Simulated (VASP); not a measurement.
# PbSe: equation of state

PbSe, Fm-3m (no. 225), 2 atoms in the cell. LDA; PAW potentials Pb_d, Se (LDA set).

What the run is for: equation of state; Volumes (times the given one): 0.91, 0.94, 0.97, 1, 1.03, 1.06, 1.09.

## Input

INCAR:
```
GGA = CA ; ISMEAR = 0
SIGMA = 0.03 ; LWAVE = False
LCHARG = False ; ISIF = 2
NSW = 0 ; PREC = Accurate
LASPH = True ; LREAL = False
ALGO = Normal ; EDIFF = 1E-7
NELM = 120 ; GGA_COMPAT = False
ENCUT = 620 ; EFERMI = MIDGAP
```

KPOINTS:
```
Automatic mesh
0
Gamma
  10 10 10
  0 0 0
```

POSCAR.step1:
```
PbSe
1.0
    0.0000000000      2.9659293354      2.9659293354
    2.9659293354      0.0000000000      2.9659293354
    2.9659293354      2.9659293354      0.0000000000
Pb Se
1 1
Direct
    0.0000000000      0.0000000000      0.0000000000
    0.5000000000      0.5000000000      0.5000000000
```

POSCAR.step2:
```
PbSe
1.0
    0.0000000000      2.9981702236      2.9981702236
    2.9981702236      0.0000000000      2.9981702236
    2.9981702236      2.9981702236      0.0000000000
Pb Se
1 1
Direct
    0.0000000000      0.0000000000      0.0000000000
    0.5000000000      0.5000000000      0.5000000000
```

POSCAR.step3:
```
PbSe
1.0
    0.0000000000      3.0297322296      3.0297322296
    3.0297322296      0.0000000000      3.0297322296
    3.0297322296      3.0297322296      0.0000000000
Pb Se
1 1
Direct
    0.0000000000      0.0000000000      0.0000000000
    0.5000000000      0.5000000000      0.5000000000
```

POSCAR.step4:
```
PbSe
1.0
    0.0000000000      3.0606500000      3.0606500000
    3.0606500000      0.0000000000      3.0606500000
    3.0606500000      3.0606500000      0.0000000000
Pb Se
1 1
Direct
    0.0000000000      0.0000000000      0.0000000000
    0.5000000000      0.5000000000      0.5000000000
```

POSCAR.step5:
```
PbSe
1.0
    0.0000000000      3.0909554363      3.0909554363
    3.0909554363      0.0000000000      3.0909554363
    3.0909554363      3.0909554363      0.0000000000
Pb Se
1 1
Direct
    0.0000000000      0.0000000000      0.0000000000
    0.5000000000      0.5000000000      0.5000000000
```

POSCAR.step6:
```
PbSe
1.0
    0.0000000000      3.1206779849      3.1206779849
    3.1206779849      0.0000000000      3.1206779849
    3.1206779849      3.1206779849      0.0000000000
Pb Se
1 1
Direct
    0.0000000000      0.0000000000      0.0000000000
    0.5000000000      0.5000000000      0.5000000000
```

POSCAR.step7:
```
PbSe
1.0
    0.0000000000      3.1498448903      3.1498448903
    3.1498448903      0.0000000000      3.1498448903
    3.1498448903      3.1498448903      0.0000000000
Pb Se
1 1
Direct
    0.0000000000      0.0000000000      0.0000000000
    0.5000000000      0.5000000000      0.5000000000
```

Commands (each step's output is kept before the next begins):
```
cat potpaw_LDA.64/Pb_d/POTCAR potpaw_LDA.64/Se/POTCAR > POTCAR
cp POSCAR.step1 POSCAR
mpirun -np 1 vasp_std > vasp.out
cp POSCAR.step2 POSCAR
mpirun -np 1 vasp_std > vasp.out
cp POSCAR.step3 POSCAR
mpirun -np 1 vasp_std > vasp.out
cp POSCAR.step4 POSCAR
mpirun -np 1 vasp_std > vasp.out
cp POSCAR.step5 POSCAR
mpirun -np 1 vasp_std > vasp.out
cp POSCAR.step6 POSCAR
mpirun -np 1 vasp_std > vasp.out
cp POSCAR.step7 POSCAR
mpirun -np 1 vasp_std > vasp.out
```

## Result

- Equilibrium volume (A^3/atom): 27.640
- Bulk modulus (GPa): 57.2
- Pressure derivative of the modulus: 4.2
- Volume at zero printed pressure (A^3/atom): 27.635

Energy over volume:

| Volume (A^3/atom) | Energy (eV/atom) | Pressure (GPa) |
|---|---|---|
| 26.0905 | -4.71149 | 3.74 |
| 26.9506 | -4.72541 | 1.50 |
| 27.8108 | -4.72841 | -0.34 |
| 28.6709 | -4.72221 | -1.95 |
| 29.5310 | -4.70800 | -3.32 |
| 30.3911 | -4.68705 | -4.47 |
| 31.2513 | -4.66042 | -5.44 |

VASP 6.6.1 took 226 s on 1 core (Intel Xeon Platinum 8259CL @ 2.50GHz (Skylake/Cascade Lake)), a shared host.
